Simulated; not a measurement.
Level of theory: DFT PBE, scalar-relativistic, plane waves, PAW. All cells share a 420 eV cutoff and Γ-centred k meshes spaced about 0.3 Å⁻¹ or finer (0.25 for metals, 2π included). No spin polarisation.

Temperature and zero-point effects are left out.

Two relaxed structures of Hf2Bi3O2:

A.

Space group P4mm (No. 99). a = 4.200 Å, b = 4.200 Å, c = 9.046 Å, α = 90.00°, β = 90.00°, γ = 90.00°
```
atom  site  symmetry       x       y       z
  Hf    1a       4mm  0.0000  0.0000  0.7273
  Hf    1a       4mm  0.0000  0.0000  0.0909
  Bi    1b       4mm  0.5000  0.5000  0.8235
  Bi    2c      2mm. 0.5000  0.0000  0.4553
   O    2c      2mm. 0.5000  0.0000  0.1009
```

B.

Space group P-6m2 (No. 187). a = 5.538 Å, b = 5.538 Å, c = 7.865 Å, α = 90.00°, β = 90.00°, γ = 120.00°
| atom | site | symmetry | x | y | z |
| --- | --- | --- | --- | --- | --- |
| Hf | 1a | -6m2 | 0.0000 | 0.0000 | 0.0000 |
| Hf | 1b | -6m2 | 0.0000 | 0.0000 | 0.5000 |
| Bi | 1c | -6m2 | 0.3333 | 0.6667 | 0.0000 |
| Bi | 1f | -6m2 | 0.6667 | 0.3333 | 0.5000 |
| Bi | 1e | -6m2 | 0.6667 | 0.3333 | 0.0000 |
| O | 2g | 3m. | 0.0000 | 0.0000 | 0.2522 |

**Question.** Which form is favoured at zero pressure, and by what margin per atom?

**Answer.** B is lower, by 53 meV/atom. A has space group P4mm (No. 99), 22.8 Å³/atom and no gap on its mesh; B has space group P-6m2 (No. 187), 29.8 Å³/atom and no gap. The lower one is the more open, so pressure narrows the difference. In A, Hf on its first site is surrounded by 8 Bi at 3.09–3.23 Å and 1 Hf at 3.29 Å; Bi on a site of symmetry 4mm is surrounded by 4 Hf at 3.09 Å and 4 O at 3.27 Å; O is surrounded by 2 Hf at 2.10 Å, 4 O at 2.97 Å and 3 Bi at 3.21–3.27 Å; 2 more sites not described. In B, Hf on its first site has 2 O at 1.98 Å and 6 Bi at 3.20 Å; around Bi on its first site lie 3 Hf at 3.20 Å, 3 Bi at 3.20 Å and 6 O at 3.76 Å; around O lie 2 Hf at 1.95–1.98 Å and 9 Bi at 3.74–3.76 Å; 3 more sites not described. Both come from trial cells of a structure search, whose lowest cell (Cmmm, 21.7 Å³/atom) lies 113 meV/atom below the lower of the two.

Spin–orbit coupling, which can matter for Bi and Hf, is left out. In P4mm, P-6m2 an odd number of electrons in the primitive cell allows no gap without spin; a larger cell or a magnetic state could open one. A magnetic state wasn't ruled out in cells without spin, among them P4mm, P-6m2. Cells relaxed within their symmetry can be saddle points. Some types were kept out of the candidates beforehand, so the set may lack a known form.

Timing: 3 of the runs behind this (PBE cell relaxation; inputs of 7 atoms) took 2.2 to 24 min of wall time each, on one thread of Arm Neoverse V1. Launch command: `dft run input.yaml --threads 1 --pin off --max-ram 2560MiB --backend cpu --events-out ev --progress --plain --runs-dir out`. The hosts were shared, and the program was a development build.
